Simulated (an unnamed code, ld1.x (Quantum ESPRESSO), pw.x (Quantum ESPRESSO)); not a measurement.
**pw.x on diamond Au: one setting changed**

Potential: norm-conserving Troullier–Martins (Kleinman–Bylander form), ld1.x (Quantum ESPRESSO) 7.5, PBEsol; core [Xe] 4f14, reference 5d10 6s0 6p0; waves: 6p (bound, empty): rc 2.75 bohr; 5d (bound): rc 1.30 bohr; 5f channel at 0.05 Ry: rc 2.20 bohr; 6s (bound, empty): rc 1.90 bohr; local part: the s channel; core correction: Bessel-smoothed model core inside 1.35 bohr.

The reference run (k-mesh 8³, cutoffs 110/440 Ry, Fermi–Dirac 0.01 Ry, mixing_beta 0.4, conv_thr 1e-9, no spin) gives 0.85 GPa at 27.292 Å³/atom, where all-electron LAPW gives 0.00 GPa. This run, with its own iteration cap, changes degauss to 0.002.

```
&control
  calculation='scf', prefix='x', pseudo_dir='./', outdir='./tmp', tstress=.true., disk_io='none'
/
&system
  ibrav=0, nat=2, ntyp=1, ecutwfc=110, ecutrho=440, nbnd=20,
  occupations='smearing', smearing='fd', degauss=0.002
/
&electrons
  conv_thr=1e-09, mixing_beta=0.4, electron_maxstep=60
/
ATOMIC_SPECIES
Au 1.0 Au.UPF
CELL_PARAMETERS angstrom
  0.00000000 3.01077606 3.01077606
  3.01077606 0.00000000 3.01077606
  3.01077606 3.01077606 0.00000000
ATOMIC_POSITIONS crystal
Au 0.0000 0.0000 0.0000
Au 0.2500 0.2500 0.2500
K_POINTS automatic
8 8 8 0 0 0
```

```bash
pw.x < Au.scf.in > Au.scf.out
```

**Question.** How does the run end?

**Answer.** It converges in 9 iterations; the free energy moves by +10.9 meV/atom and the pressure by -0.12 GPa. In a metal, with Fermi–Dirac smearing, F lies below its zero-width value by a term in the square of the width.

```
Message from routine setup:
     using ibrav=0 with symmetry is DISCOURAGED, use correct ibrav instead
     lattice parameter (alat)  =       8.0462  a.u.
     unit-cell volume          =     368.3511 (a.u.)^3
     number of electrons       =        22.00
     number of Kohn-Sham states=           20
     kinetic-energy cutoff     =     110.0000  Ry
     charge density cutoff     =     440.0000  Ry
     scf convergence threshold =      1.0E-09
     Exchange-correlation= PBESOL
     number of k points=    29  Fermi-Dirac smearing, width (Ry)=  0.0020
     iteration #  1     ecut=   110.00 Ry     beta= 0.40
     total energy              =    -193.40040624 Ry
     estimated scf accuracy    <       5.23236078 Ry
     iteration #  2     ecut=   110.00 Ry     beta= 0.40
     total energy              =    -194.73194562 Ry
     estimated scf accuracy    <       0.13672033 Ry
     iteration #  3     ecut=   110.00 Ry     beta= 0.40
     total energy              =    -194.74785195 Ry
     estimated scf accuracy    <       0.00467716 Ry
     iteration #  4     ecut=   110.00 Ry     beta= 0.40
     total energy              =    -194.74907337 Ry
     estimated scf accuracy    <       0.00230249 Ry
     iteration #  5     ecut=   110.00 Ry     beta= 0.40
     total energy              =    -194.74949683 Ry
     estimated scf accuracy    <       0.00000578 Ry
     iteration #  6     ecut=   110.00 Ry     beta= 0.40
     c_bands:  1 eigenvalues not converged
     total energy              =    -194.74949652 Ry
     estimated scf accuracy    <       0.00000524 Ry
     iteration #  7     ecut=   110.00 Ry     beta= 0.40
     total energy              =    -194.74949779 Ry
     estimated scf accuracy    <       0.00000013 Ry
     iteration #  8     ecut=   110.00 Ry     beta= 0.40
     total energy              =    -194.74949783 Ry
     estimated scf accuracy    <       0.00000003 Ry
     iteration #  9     ecut=   110.00 Ry     beta= 0.40
     the Fermi energy is     7.2458 ev
!    total energy              =    -194.74949783 Ry
     estimated scf accuracy    <          1.8E-10 Ry
     smearing contrib. (-TS)   =      -0.00009542 Ry
     The total energy is F=E-TS. E is the sum of the following terms:
     one-electron contribution =     -23.30650095 Ry
     hartree contribution      =      32.00036023 Ry
     xc contribution           =     -88.88174810 Ry
     ewald contribution        =    -114.56151359 Ry
     convergence has been achieved in   9 iterations
          total   stress  (Ry/bohr**3)                   (kbar)     P=        7.26
     Message from routine punch:
     Nothing written, as per user request (disk_io='none')
```

The run took about 74 s on one core of a shared host (Neoverse-V1, 32 threads, 247 GiB, load 17).
